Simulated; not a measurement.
Theory: DFT PBE, scalar-relativistic, plane waves, PAW. All cells share a 420 eV cutoff and Γ-centred k meshes spaced at most about 0.3 Å⁻¹ (about 0.25 or finer for metals, 2π included). No spin polarisation.

These are static total energies at zero pressure.

Two relaxed structures of GaW:

A.

```yaml
crystal:
  lattice:
    - [2.72661, 0.00000, 0.00000]
    - [0.00000, 2.72661, 0.00000]
    - [0.00000, 0.00000, 4.20545]
  atoms:
    - { symbol: Ga, position: [0.00000, 0.00000, 0.00000] }
    - { symbol: W, position: [0.50000, 0.50000, 0.50000] }
```

B.

```yaml
crystal:
  lattice:
    - [3.12694, 0.00000, 0.00000]
    - [0.00000, 3.12694, 0.00000]
    - [0.00000, 0.00000, 3.12694]
  atoms:
    - { symbol: Ga, position: [0.50000, 0.50000, 0.50000] }
    - { symbol: W, position: [0.00000, 0.00000, 0.00000] }
```

Task: Which is lower in energy, and by how much?

Result: A is lower, by 84 meV/atom. A has the CuAu (L1_0) type, space group P4/mmm (No. 123), 15.6 Å³/atom and no gap on its mesh; B has the caesium chloride type, space group Pm-3m (No. 221), 15.3 Å³/atom and no gap. Counting all near atoms (those within 1.25 times the shortest distance at each site; a plus sign parts nearer from farther groups), A has Ga 12, W 12 and B has Ga 8+6, W 8+6. Even the lower one lies +0.38 eV/atom against the reference forms of the elements (uncorrected), so neither is stable at this level. In A, Ga is surrounded by 4 Ga at 2.73 Å and 8 W at 2.85 Å; around W lie 4 W at 2.73 Å and 8 Ga at 2.85 Å. In B, Ga is surrounded by 8 W at 2.71 Å and 6 Ga at 3.13 Å; W has 8 Ga at 2.71 Å and 6 W at 3.13 Å. Both come from invented guesses. Shaken at random and relaxed again, B falls into a cell with the tetragonally distorted caesium chloride type, space group P4/mmm (No. 123), 42 meV/atom lower, so it is a saddle point or a shallow minimum. The lowest form computed isn't among them: it has Ga and W ordered on dhcp sites, space group P6_3/mmc (No. 194), 15.7 Å³/atom and lies 227 meV/atom below the best shown.

Spin–orbit coupling, which can matter for W, is left out. Cells without such a test can be saddle points. Some structure types and database cells were kept out of the candidates from the start, so a known form may be missing.
